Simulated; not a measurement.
**VO₂ at a changed volume: Quadrupolar parameters**

The cell is an entry of the Crystallography Open Database (COD), relaxed with PBE at fixed cell and then changed (volume scaled by 1.04, ions relaxed).

```
CELL_PARAMETERS angstrom
5.41926 0.00000 0.00000
0.00000 4.57644 0.00000
-2.32214 0.00000 4.92582
ATOMIC_POSITIONS crystal
V 0.24839 0.00850 0.22372
V 0.75161 0.50850 0.27628
V 0.75161 0.99150 0.77628
V 0.24839 0.49150 0.72372
O 0.10197 0.79913 0.89946
O 0.89803 0.29913 0.60054
O 0.89803 0.20087 0.10054
O 0.10197 0.70087 0.39946
O 0.40225 0.30397 0.09783
O 0.59775 0.80397 0.40217
O 0.59775 0.69603 0.90217
O 0.40225 0.19603 0.59783
```

Atom numbers follow the list; atoms alike are taken as one site, whose name carries the number of the first.

All values are calculated (DFT, PBE, plane waves and PAW, scalar-relativistic, collinear spin, 420 eV cutoff, Γ-centred 8×8×8 k-points, Fermi–Dirac smearing 0.05 eV), not measured. Start moments as typed (μB): 1 on each V, none on the rest.

Conventions: |V_zz| ≥ |V_yy| ≥ |V_xx|, η = (V_xx − V_yy)/V_zz, C_Q = eQV_zz/h. Directions are in the Cartesian axes of the cell vectors above, for the atom listed; none is given where the gradient is under 0.02 or η is above 0.95.

**Question.** What field gradients does the calculation give at each kind of site?

**Answer.** 

| site | first atom | first shell | V_zz (10²¹ V/m²) | η | direction of V_zz (x, y, z) |
| --- | --- | --- | --- | --- | --- |
| V | 1 | 6 O at 1.86–2.04 Å | 1.29 | 0.77 | 0.65 0.68 -0.34 |
| O5 | 5 | 3 V at 1.86–2.04 Å | -2.85 | 0.65 | 0.65 0.71 -0.26 |
| O9 | 9 | 3 V at 1.87–2.03 Å | -2.95 | 0.71 | -0.52 0.70 0.48 |

At O5 and O9 V_zz stands upright on the plane through its three neighbours (within 12°) in each case.

With no gap above 0.1 eV, as in a metal, the gradients converge slowly in k; expect changes of a tenth or more on a denser mesh. Semilocal functionals can leave a metal where correlation in the d or f shell opens a gap in the real compound, and that would change the values at and beside V. All moments are parallel here, as the start or the cell imposes; many such compounds order antiparallel, where fields and spin densities carried over to other atoms largely cancel. The magnetic order is the one that the run reached from its start moments, not necessarily the measured one.

The relaxation (7 steps) took 3.7 min of wall time (14 min of CPU time) and 2.4 GiB at its peak, on 4 threads of AMD EPYC 7B13 (Zen 3) (x86_64; 8 cores open to the job, memory cap 8.0 GiB, no GPU), a shared host with a load of 0.1 a core.
